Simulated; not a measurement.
A 6-atom cell of MoWSe4 built on the 2H bulk structure (relaxed group P-6m2) was put through the program (plane waves). The cell was relaxed beforehand with r2SCAN+rVV10.

Structure:
```cif
data_structure
_symmetry_space_group_name_H-M 'P 1'
_symmetry_Int_Tables_number 1
_cell_length_a 3.3025
_cell_length_b 3.3025
_cell_length_c 13.1219
_cell_angle_alpha 90.000
_cell_angle_beta 90.000
_cell_angle_gamma 120.000
_cell_volume 123.94
loop_
_atom_site_label
_atom_site_type_symbol
_atom_site_fract_x
_atom_site_fract_y
_atom_site_fract_z
_atom_site_occupancy
W1 W 0.66667 0.33333 0.00000 1
Mo1 Mo 0.33333 0.66667 0.50000 1
Se1 Se 0.33333 0.66667 0.12685 1
Se2 Se 0.66667 0.33333 0.62638 1
Se3 Se 0.33333 0.66667 0.87315 1
Se4 Se 0.66667 0.33333 0.37362 1
```

Abridged output:
```
scf.n_extra_bands = 10 over 92 filled bands (N_el = 92.0): the run solves 102 bands
Pseudopotential: W, paw_fr, valence charge 14, recommended cutoff 420 eV (normal)
Pseudopotential: Mo, paw_fr, valence charge 14, recommended cutoff 420 eV (normal)
Pseudopotential: Se, paw_fr, valence charge 16, recommended cutoff 420 eV (normal)
Functional definition: PBE
Crystal: 6 atoms, lattice volume = 123.938 Å³
Basis set: ecut = 420 eV, 2467 PW (Γ)
Symmetry: 12 space group operations + 12 with time reversal
Magnetic group: BNS 187.210 (UNI 1440)
k-points: 38 of 288 (time reversal used)
preconditioner: auto → Resta (q_TF=auto, 2.596 Å⁻¹)  ε∞=8.1  [insulator: Δε(μ)=0.623 eV  σ=0.020 eV  ℏωp=20.0 eV]
Free energy (F): -37247.242923 eV
Fermi energy:    12.788932 eV
--- Forces (eV/Å), atoms counted from 1 ---
  atom   1  W       0.00000      0.00000      0.00000
  atom   2  Mo      0.00000      0.00000      0.00000
  atom   3  Se      0.00000      0.00000      0.28334
  atom   4  Se      0.00000      0.00000      0.19765
  atom   5  Se      0.00000      0.00000    -0.28334
  atom   6  Se      0.00000      0.00000    -0.19765
--- Stress (GPa, compression-positive) ---
        2.448655       0.000000       0.000000
        0.000000       2.448655       0.000000
        0.000000       0.000000       4.055276
  P = ⅓ Tr σ = 2.9842 GPa (29.842 kbar)
--- Band table (eV; the first three rows and the last of 38) ---
  k-point 0: bands = […, 10.9883, 10.9883, 11.2929, 11.2929, 11.3463, 11.3463, 12.3536, 12.3536, 14.6187, 14.6187, 14.8528, 14.8528, 14.8817, 14.8817, …]
  k-point 1: bands = […, 10.7995, 10.7995, 10.9860, 10.9860, 12.0420, 12.0420, 12.2238, 12.2238, 14.6159, 14.6159, 14.8272, 14.8272, 14.8769, 14.8769, …]
  k-point 2: bands = […, 10.8404, 10.8404, 11.3268, 11.3268, 11.5139, 11.5139, 12.1921, 12.1921, 14.4815, 14.4815, 14.6086, 14.6086, 14.7562, 14.7562, …]
  k-point 37: bands = […, 9.6529, 9.7074, 9.7333, 9.7334, 11.7738, 11.8249, 11.9577, 12.2808, 13.3518, 13.3743, 13.6023, 13.6386, 14.4492, 14.4546, …]
```

bands.tsv, columns around the gap (it counts bands from 0):
```tsv
# k_distance	band_82	band_83	band_84	band_85	band_86	band_87	band_88	band_89	band_90	band_91	band_92	band_93	band_94	band_95	band_96	band_97	band_98	band_99
# fermi_ev = 12.788932
# [0, 0, 0] at k_distance = 0.000000
# [0.5, 0, 0] at k_distance = 1.098453
# [0.3333333333, 0.3333333333, 0] at k_distance = 1.732645
# [0, 0, 0.5] at k_distance = 3.023428
# [0.5, 0, 0.5] at k_distance = 4.121881
# [0.3333333333, 0.3333333333, 0.5] at k_distance = 4.756073
# [0.182292, 0.182292, 0] at k_distance = 5.378681
# levels_relative_to = fermi_ev
0.000	-1.992	-1.992	-1.801	-1.801	-1.496	-1.496	-1.443	-1.443	-0.435	-0.435	1.830	1.830	2.064	2.064	2.093	2.093	2.096	2.096
1.098	-2.776	-2.776	-1.877	-1.877	-1.705	-1.705	-1.573	-1.573	-1.485	-1.485	0.997	0.997	1.396	1.396	1.598	1.598	2.118	2.118
1.733	-4.048	-3.950	-2.998	-2.968	-2.914	-2.891	-1.024	-0.999	-0.774	-0.472	0.561	0.580	0.800	0.850	1.393	1.396	2.048	2.190
3.023	-2.170	-2.170	-1.989	-1.989	-1.803	-1.803	-0.747	-0.747	-0.565	-0.565	1.827	1.827	2.038	2.038	2.088	2.088	2.144	2.144
4.122	-2.861	-2.861	-1.856	-1.856	-1.665	-1.665	-1.554	-1.554	-1.548	-1.548	0.996	0.996	1.445	1.445	1.594	1.594	2.119	2.119
4.756	-3.734	-3.636	-3.136	-3.082	-3.056	-3.056	-1.015	-0.964	-0.831	-0.508	0.563	0.585	0.813	0.850	1.660	1.666	2.083	2.084
5.379	-2.808	-2.759	-2.202	-2.087	-2.019	-1.931	-1.658	-1.625	-1.541	-1.337	0.427	0.478	1.202	1.217	1.355	1.390	1.410	1.531
```
In order the rows are Γ, M, K, A, L, H, K–Γ (0.45).

**Question.** Which of these blocks stood in the input: relax, gw, phonons, dielectric, magnetization (spin_orbit)?

**Answer.** magnetization (spin_orbit). A single point prints forces and stress when the output block asks for them.

**Question.** Which k mesh was typed?

**Answer.** 12×12×2, Γ-centred. The answer isn't unique; the calculation gave this one.

**Question.** How were the bands filled?

**Answer.** With smearing of width σ = 0.02 eV (Fermi-Dirac in this run).

Command: `dft run input.yaml --threads 4 --pin off --max-ram 6451MiB --backend cpu --events-out ev --progress --plain --runs-dir out`. Wall time 94 s on 4 threads of Intel(R) Xeon(R) Processor @ 2.50GHz (Skylake/Cascade Lake), with other jobs on the host, load about 0.9 per core; peak host memory 1.8 GiB.

Non-magnetic throughout. Whether this structure exists isn't addressed.
